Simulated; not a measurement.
# K2Se: the cost of one run

The runs shown are made with an electronic-structure code. Linear response, PAW datasets, plane waves. No spin polarisation and no zero-point or thermal motion.

**1. The structure to begin with**

The cell was relaxed beforehand with PBEsol.

Space group Fm-3m (No. 225), cubic; conventional cell a = 7.604 Å, 36.65 Å³ an atom. Se has 8 K at 3.29 Å; K has 4 Se at 3.29 Å.

As a file:

Space group Fm-3m (No. 225). a = 7.604 Å, b = 7.604 Å, c = 7.604 Å, α = 90.00°, β = 90.00°, γ = 90.00°
```json
{"atom": "Se", "site": "4a", "symmetry": "m-3m", "x": "0.0000", "y": "0.0000", "z": "0.0000"}
{"atom": "K", "site": "8c", "symmetry": "-43m", "x": "0.2500", "y": "0.7500", "z": "0.7500"}
```

**2. Phonons at Γ with PBEsol**

Input file input.yaml:

```yaml
crystal:
  lattice:
    - [0.0, 3.8022433827, 3.8022433827]
    - [3.8022433827, 0.0, 3.8022433827]
    - [3.8022433827, 3.8022433827, 0.0]
  atoms:
    - { symbol: Se, position: [0.0, 0.0, 0.0] }
    - { symbol: K, position: [0.25, 0.25, 0.25] }
    - { symbol: K, position: [0.75, 0.75, 0.75] }
kpoints:
  mp_grid: { grid: [6, 6, 6] }
hamiltonian:
  xc: pbesol
scf:
  occupations: { method: fixed }
phonons:
  method: dfpt
  dielectric: true
  qpoints: [[0, 0, 0]]
  rigid_motions: translations
```

On the command line:

```bash
$ dft run input.yaml --threads 2 --pin off --max-ram 2211MiB --backend cpu --events-out ev --progress --plain --runs-dir out
```

**Question.** How long does this run take on 2 threads of Arm Neoverse V1, shared host, and how much memory does it need?

About 57 s, with a peak of 0.76 GiB.
